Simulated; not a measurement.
Computed with DFT PBE, scalar-relativistic, plane waves, PAW. All cells share a 420 eV cutoff and Γ-centred k meshes spaced at most about 0.3 Å⁻¹ (about 0.25 or finer for metals, 2π included). No spin polarisation.

Each guess is relaxed in cell and atoms at zero pressure, on a coarse mesh first where it starts far from rest and then on a converged one. The steps can't lower the symmetry of the start, but it can rise. Energies are static (0 K, no zero-point motion).

Two unrelaxed guesses for BH4Pt:

Guess 1.

```
B H Pt
1.0
     0.00000    2.94298    2.94298
     2.94298    0.00000    2.94298
     2.94298    2.94298    0.00000
B H Pt
1 4 1
Direct
  0.00000 0.00000 0.00000
  0.62513 0.12462 0.62513
  0.62513 0.62513 0.12462
  0.62513 0.62513 0.62513
  0.12462 0.62513 0.62513
  0.25000 0.25000 0.25000
```

Guess 2.

```
B H Pt
1.0
    -2.00968    2.14365    3.46047
     2.00968   -2.14365    3.46047
     2.00968    2.14365   -3.46047
B H Pt
1 4 1
Direct
  0.00000 0.50000 0.50000
  0.91500 0.40500 0.09000
  0.31500 0.82500 0.91000
  0.68500 0.59500 0.51000
  0.08500 0.17500 0.49000
  0.00000 0.00000 0.00000
```

Question: Which guess leads to the lower structure, and by how much?

Answer: Guess 2 ends lower, by 0.78 eV/atom. Guess 1: F-43m at 8.5 Å³/atom → F-43m at 6.2 Å³/atom; Guess 2: I222 at 9.9 Å³/atom → I222 at 15.6 Å³/atom. The shortest distance is 1.24 Å (H–H) in the end of guess 1 and 1.32 Å (B–H) in the end of guess 2. End of guess 1. Conventional cell: a = 5.289 Å. B has 12 H at 2.16 Å and 4 Pt at 2.29 Å; H is surrounded by 3 H at 1.24 Å, 3 B at 2.16 Å and 3 Pt at 2.29 Å; around Pt lie 4 B at 2.29 Å and 12 H at 2.29 Å. End of guess 2. Conventional cell: a = 4.210 Å, b = 5.214 Å, c = 8.547 Å. Around B lie 4 H at 1.32 Å and 2 Pt at 2.11 Å; around H lie 1 B at 1.32 Å and 1 Pt at 1.78 Å; Pt has 4 H at 1.78 Å and 2 B at 2.11 Å.

Ends held by symmetry can be saddle points. Even the lowest of the cells shown lies +0.23 eV/atom against the elements. Weakly bound directions are ill-defined at this level, which has no dispersion term (I222), and this can change margins and order among such cells. These runs have no spin–orbit coupling, which can matter for Pt. With hydrogen, zero-point motion can shift such differences by 10 meV/atom or more. Some structure types and database cells were kept out of the candidates from the start, so a known form may be missing.
